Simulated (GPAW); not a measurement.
# AgAu (Fm-3m) in GPAW: a series of runs, part 2 of 2

GPAW 26.7.0. Earlier steps stand in the parts before.

### 4 Phonons, RPBE

This run uses another cell than the first one, of 15.52 Å³/atom, 0.957 times its volume.

File run.py:

```python
import json
import numpy as np
from ase import Atoms
from ase.constraints import FixSymmetry
from ase.io import write
from ase.optimize import BFGS
from phonopy import Phonopy
from phonopy.structure.atoms import PhonopyAtoms
from gpaw import GPAW, PW

atoms = Atoms(['Ag', 'Au'],
              cell=[[0.0, 2.4946093912, 2.4946093912],
                    [2.4946093912, 0.0, 2.4946093912],
                    [2.4946093912, 2.4946093912, 0.0]],
              scaled_positions=[[0.5, 0.5, 0.5],
                                [0.0, 0.0, 0.0]],
              pbc=True)

calc = GPAW(mode=PW(510),
            xc='RPBE',
            kpts={'size': (9, 9, 9), 'gamma': True},
            occupations={'name': 'fermi-dirac', 'width': 0.05},
            nbands=27,
            convergence={'density': 1e-06, 'eigenstates': 1e-09},
            maxiter=150,
            txt='gpaw.txt')
atoms.calc = calc
atoms.set_constraint(FixSymmetry(atoms))
BFGS(atoms, trajectory='relax.traj', logfile='-').run(fmax=0.005, steps=40)
atoms.set_constraint()
energy = atoms.get_potential_energy()
forces = atoms.get_forces()
stress = atoms.get_stress()
calc.write('gs.gpw')
write('result.traj', atoms)
print('Cell:', atoms.cell.cellpar().round(4))
print(atoms.get_scaled_positions().round(5))

def force_constants(scale):
    unit = PhonopyAtoms(symbols=atoms.get_chemical_symbols(), cell=atoms.cell[:] * scale**(1 / 3),
                        scaled_positions=atoms.get_scaled_positions())
    ph = Phonopy(unit, supercell_matrix=np.diag([1, 1, 1]), primitive_matrix=np.eye(3), symprec=1e-4)
    ph.generate_displacements(distance=0.01)
    forces = []
    for i, sc in enumerate(ph.supercells_with_displacements):
        a = Atoms(sc.symbols, cell=sc.cell, scaled_positions=sc.scaled_positions, pbc=True)
        c = GPAW(mode=PW(510),
                 xc='RPBE',
                 kpts={'size': (9, 9, 9), 'gamma': True},
                 occupations={'name': 'fermi-dirac', 'width': 0.05},
                 nbands=27,
                 convergence={'density': 1e-06, 'eigenstates': 1e-09},
                 maxiter=150,
                 txt=f'disp-{scale:.3f}-{i:02d}.txt')
        a.calc = c
        f = a.get_forces()
        forces.append(f - f.mean(axis=0))
        print(f'displacement {i}: drift', f.mean(axis=0).round(5), flush=True)
    ph.forces = forces
    ph.produce_force_constants()
    ph.symmetrize_force_constants()
    return ph

qpoints = [[0.0, 0.0, 0.0]]
results = {}
for scale in [1.0]:
    ph = force_constants(scale)
    ph.run_qpoints(qpoints)
    nu = ph.qpoints.frequencies * 33.35641  # THz to cm^-1
    results[f'{scale:.3f}'] = nu.tolist()
    for qp, f in zip(qpoints, nu):
        print(scale, np.round(qp, 4), f.round(2))
json.dump(results, open('phonons.json', 'w'))
```

Potentials or basis: the program's PAW data sets (release 1.2.1) made for this functional, pw.

Run with:

```console
> OMP_NUM_THREADS=1 python run.py
```

gpaw.txt:

```text
__  _  _
 | _ |_)|_||  |
 |__||  | ||/\| - 26.7.0

Input parameters:
  mode=PW(ecut=510.0),
  convergence={'density': 1e-06, 'eigenstates': 1e-09},
  kpts=MonkhorstPack(size=(9, 9, 9), gamma=True),
  maxiter=150,
  nbands=27,
  occupations=Occupations(name='fermi-dirac', width=0.05),
  xc=XC(name='RPBE')

Diagonalizing LCAO Hamiltonian
Converting LCAO to pw mode

               Ag

       Au

Atoms  # Å, Bohr magnetons
|   | symbol |        x |        y |        z |    initial magnetic moments |
|---|--------|----------|----------|----------|-----------------------------|
| 0 |     Ag | 2.494609 | 2.494609 | 2.494609 | ( 0.0000,  0.0000,  0.0000) |
| 1 |     Au | 0.000000 | 0.000000 | 0.000000 | ( 0.0000,  0.0000,  0.0000) |

Unit cell  # Å
| periodic |        x |        y |        z |  lengths |    angles |
|----------|----------|----------|----------|----------|-----------|
|      yes | 0.000000 | 2.494609 | 2.494609 | 3.527910 | 60.000000 |
|      yes | 2.494609 | 0.000000 | 2.494609 | 3.527910 | 60.000000 |
|      yes | 2.494609 | 2.494609 | 0.000000 | 3.527910 | 60.000000 |

Number of symmetries: 48
Symmetry operations  # r_c * U_cc + t_c -> r_c
|    | kind |            matrix            |
|----|------|------------------------------|
|  0 |  σ   |  1, 0, 0,  1, 0,-1,  1,-1, 0 |
|  1 |  C2  |  1, 0, 0,  1,-1, 0,  1, 0,-1 |
|  2 |  E   |  1, 0, 0,  0, 1, 0,  0, 0, 1 |
|  3 |  σ   |  1, 0, 0,  0, 0, 1,  0, 1, 0 |
|  4 |  C4  |  1, 0,-1,  1, 0, 0,  1,-1, 0 |
|  5 |  S6  |  1, 0,-1,  1,-1, 0,  1, 0, 0 |
|  6 |  σ   |  1, 0,-1,  0, 1,-1,  0, 0,-1 |
|  7 |  C3  |  1, 0,-1,  0, 0,-1,  0, 1,-1 |
|  8 |  S6  |  1,-1, 0,  1, 0, 0,  1, 0,-1 |
|  9 |  C4  |  1,-1, 0,  1, 0,-1,  1, 0, 0 |
| 10 |  C3  |  1,-1, 0,  0,-1, 1,  0,-1, 0 |
| 11 |  σ   |  1,-1, 0,  0,-1, 0,  0,-1, 1 |
| 12 |  σ   |  0, 1, 0,  1, 0, 0,  0, 0, 1 |
| 13 |  C4  |  0, 1, 0,  0, 1,-1, -1, 1, 0 |
| 14 |  C3  |  0, 1, 0,  0, 0, 1,  1, 0, 0 |
| 15 |  S6  |  0, 1, 0, -1, 1, 0,  0, 1,-1 |
| 16 |  C2  |  0, 1,-1,  1, 0,-1,  0, 0,-1 |
| 17 |  σ   |  0, 1,-1,  0, 1, 0, -1, 1, 0 |
| 18 |  S4  |  0, 1,-1,  0, 0,-1,  1, 0,-1 |
| 19 |  C4  |  0, 1,-1, -1, 1, 0,  0, 1, 0 |
| 20 |  C3  |  0, 0, 1,  1, 0, 0,  0, 1, 0 |
| 21 |  σ   |  0, 0, 1,  0, 1, 0,  1, 0, 0 |
| 22 |  S6  |  0, 0, 1,  0,-1, 1, -1, 0, 1 |
| 23 |  C4  |  0, 0, 1, -1, 0, 1,  0,-1, 1 |
| 24 |  S4  |  0, 0,-1,  1, 0,-1,  0, 1,-1 |
| 25 |  C3  |  0, 0,-1,  0, 1,-1,  1, 0,-1 |
| 26 |  C2  |  0, 0,-1,  0,-1, 0, -1, 0, 0 |
| 27 |  S6  |  0, 0,-1, -1, 0, 0,  0,-1, 0 |
| 28 |  S4  |  0,-1, 1,  1,-1, 0,  0,-1, 0 |
| 29 |  C4  |  0,-1, 1,  0, 0, 1, -1, 0, 1 |
| 30 |  C2  |  0,-1, 1,  0,-1, 0,  1,-1, 0 |
| 31 |  σ   |  0,-1, 1, -1, 0, 1,  0, 0, 1 |
| 32 |  C3  |  0,-1, 0,  1,-1, 0,  0,-1, 1 |
| 33 |  S6  |  0,-1, 0,  0, 0,-1, -1, 0, 0 |
| 34 |  S4  |  0,-1, 0,  0,-1, 1,  1,-1, 0 |
| 35 |  C2  |  0,-1, 0, -1, 0, 0,  0, 0,-1 |
| 36 |  C2  | -1, 1, 0,  0, 1, 0,  0, 1,-1 |
[... 116 lines left out ...]
density mixing:
  MSR1-Mixer
  Pratt-step length: 0.05
  Maximum mixing coefficient: 0.75
  Old densities: 10
  SVD Regularization: 0.005
  Good broyden scale: 1.0
  Trust region scale: 1.0
  Backstep threshold: 4.0
  History deletion threshold: 6.0
  Fourier metric: weight=20.0, sigma=0.015

occupation numbers:
  Fermi-Dirac:
    width: 0.0500  # eV

poisson solver:
  ecut: 4080.0  # eV

xc functional:
  name: RPBE with 2 nearest neighbor stencil

convergence criteria:
- Maximum integral of absolute [dens]ity change: 1e-06 electrons / valence electron
- Maximum integral of absolute [eigenst]ate change: 1e-09 eV^2 / valence electron
- Maximum [total energy] change in last 3 cyles: 0.0005 eV / valence electron
maximum number of iterations: 150

SCF iterations
|iter     | |      energy | eigst |  dens |
|---------|-|-------------|-------|-------|
|iter:   1| |   -3.362458 | -0.29 |       |
|iter:   2| |   -3.256485 | -2.84 | -1.24 |
|iter:   3| |   -2.875979 | -2.52 | -1.29 |
|iter:   4| |   -2.864965 | -3.67 | -2.11 |
|iter:   5| |   -2.863340c| -4.39 | -2.48 |
|iter:   6| |   -2.862981c| -4.59 | -2.81 |
|iter:   7| |   -2.862994c| -6.49 | -3.62 |
|iter:   8| |   -2.862996c| -6.75 | -4.01 |
|iter:   9| |   -2.862996c| -9.73c| -5.03 |
|iter:  10| |   -2.862996c| -9.75c| -5.31 |
|iter:  11| |   -2.862996c|-11.53c| -6.71c|

Converged in 11 steps
Energy contributions relative to reference atoms: (reference = -661219.292845)

Energy contributions:
  Kinetic:          38.966507
  Coulomb:         -34.715145
  Zero:              0.288344
  External:          0.000000
  Xc:               -7.401069
  Entropy:          -0.003266
  Spinorbit:         0.000000
  ----------------------------
  Free energy:      -2.864629
  Extrapolated:     -2.862996

dipole moment: (-17.147760, -17.147760, -17.147760)  # |e|*Ang

Fermi level: 10.250
Eigenvalues  # (at kpt = [0.000, 0.000, 0.000])
| band index |      eig [eV] | occ [0-2] |
|------------|---------------|-----------|
|          0 |       -45.266 |     2.000 |
|        ... |               |           |
|          6 |         3.657 |     2.000 |
|          7 |         3.657 |     2.000 |
|          8 |         3.657 |     2.000 |
|          9 |         8.436 |     2.000 |
|         10 |         8.436 |     2.000 |
|         11 |         8.436 |     2.000 |
[... 8 lines left out ...]
|         20 |        26.775 |     0.000 |
|         21 |        28.863 |     0.000 |
|        ... |               |           |
|         26 |        34.209 |     0.000 |

No gap
No difference between direct/indirect transitions

Forces  # eV/Ang
|       x |       y |       z |
|---------|---------|---------|
| 0.00000 | 0.00000 | 0.00000 |  # Ag   0
| 0.00000 | 0.00000 | 0.00000 |  # Au   1

Stress tensor  # eV/Ang^3
|         x |         y |         z |
|-----------|-----------|-----------|
| -0.392223 |  0.000000 |  0.000000 |
|  0.000000 | -0.392223 | -0.000000 |
|  0.000000 | -0.000000 | -0.392223 |

# Writing to gs.gpw (mode='')
```

stdout:

```text
Step          Energy          fmax
BFGS:    0       -2.864629        0.000000
Cell: [ 3.5279  3.5279  3.5279 60.     60.     60.    ]
[[0.5 0.5 0.5]
 [0.  0.  0. ]]
displacement 0: drift [ 0. -0. -0.]
displacement 1: drift [ 0. -0. -0.]
1.0 [0. 0. 0.] [ -0.    0.    0.  276.6 276.6 276.6]
```

disp-1.000-00.txt:

```text
__  _  _
 | _ |_)|_||  |
 |__||  | ||/\| - 26.7.0

Input parameters:
  mode=PW(ecut=510.0),
  convergence={'density': 1e-06, 'eigenstates': 1e-09},
  kpts=MonkhorstPack(size=(9, 9, 9), gamma=True),
  maxiter=150,
  nbands=27,
  occupations=Occupations(name='fermi-dirac', width=0.05),
  xc=XC(name='RPBE')

[... 200 lines left out ...]
|          7 |         3.657 |     2.000 |
|          8 |         3.658 |     2.000 |
|          9 |         8.436 |     2.000 |
|         10 |         8.436 |     2.000 |
|         11 |         8.436 |     2.000 |
[... 8 lines left out ...]
|         20 |        26.775 |     0.000 |
|         21 |        28.863 |     0.000 |
|        ... |               |           |
|         26 |        34.209 |     0.000 |

No gap
No difference between direct/indirect transitions

Forces  # eV/Ang
|       x |        y |        z |
|---------|----------|----------|
| 0.00000 | -0.13866 | -0.13866 |  # Ag   0
| 0.00000 |  0.13866 |  0.13866 |  # Au   1
```

Wall time 1.7 min (1 thread of Arm Neoverse V2, shared host); peak memory 0.27 GiB.

Results:

```
Free energy                   : -2.8646 eV
Pressure after relaxing       : 62.8 GPa
Band gap on the k mesh        : none (metal or under the smearing width)
Highest phonon frequency at Γ : 277 cm⁻¹
```

Final structure:
```xyz
2
Lattice="0.0000 2.4946 2.4946 2.4946 0.0000 2.4946 2.4946 2.4946 0.0000" Properties=species:S:1:pos:R:3 pbc="T T T"
Ag    2.4946    2.4946    2.4946
Au    0.0000    0.0000    0.0000
```

Phonon frequencies in cm⁻¹ (negative: imaginary):
```csv
q point,frequencies
"(0.000, 0.000, 0.000)",0 0 0 277 277 277
```

Caveat: the cell is more than 3 GPa from zero pressure, which shifts response properties; with these Cu and Au data sets, volumes or pressures lay over 1.5 % or 2 GPa off other programs in two to four cells of ten; the cutoff is short for stress and forces, so pressures can be off by a GPa or more.
